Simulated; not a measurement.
**Structures of Sb3Pb: which is lowest?**

Plane-wave DFT with scalar-relativistic PAW potentials, cutoff 420 eV, Γ-centred meshes chosen by cell and gap, Gaussian smearing with energies taken to zero width. Every cell was relaxed (cell and atoms) in a run of its own, within the symmetry of its start. Functional: PBE.

Relaxed structures (starts from databases or built by putting these elements on another compound's sites):
A. Fm-3m, 4 atoms in the computed cell, a = 7.699 Å; sites (symmetry × multiplicity) Sb -43m × 8 + m-3m × 4, Pb m-3m × 4; start: built
B. Pm-3m, 4 atoms in the computed cell, a = 4.877 Å; sites (symmetry × multiplicity) Sb 4/mm.m × 3, Pb m-3m × 1; start: built
C. I4/mmm, 4 atoms in the computed cell, a = 4.592 Å, c = 11.078 Å; sites (symmetry × multiplicity) Sb -4m2 × 4 + 4/mmm × 2, Pb 4/mmm × 2; start: built

Problem. Rank them by energy. Could pressure change the order?

Solution.
| structure | group | E − E(lowest) (meV/atom) | V (Å³/atom) | gap on mesh (eV) |
| --- | --- | --- | --- | --- |
| A | Fm-3m | 0.0 | 28.53 | 0.00 |
| B | Pm-3m | 19.8 | 29.00 | 0.00 |
| C | I4/mmm | 20.5 | 29.20 | 0.00 |

A is lowest, 20 meV/atom under B. The lowest is also the densest of these, so pressure wouldn't bring one of the others in at first order. Other structures may lie lower than all of these, and vibrations aren't counted.

Spin-orbit coupling is left out, which matters for the bands of heavy elements. For Tl, Pb and Bi spin-orbit coupling shifts energies too.

Time and hardware: 3 timed runs behind this (PBE cell relaxation; inputs of 4 atoms) took 28 s to 5.9 min of wall time each, on one thread of Arm Neoverse V1. Launch command: `dft run input.yaml --threads 1 --pin off --max-ram 2560MiB --backend cpu --events-out ev --progress --plain --runs-dir out`. The hosts were shared, so the times are rough. The program was a development build.
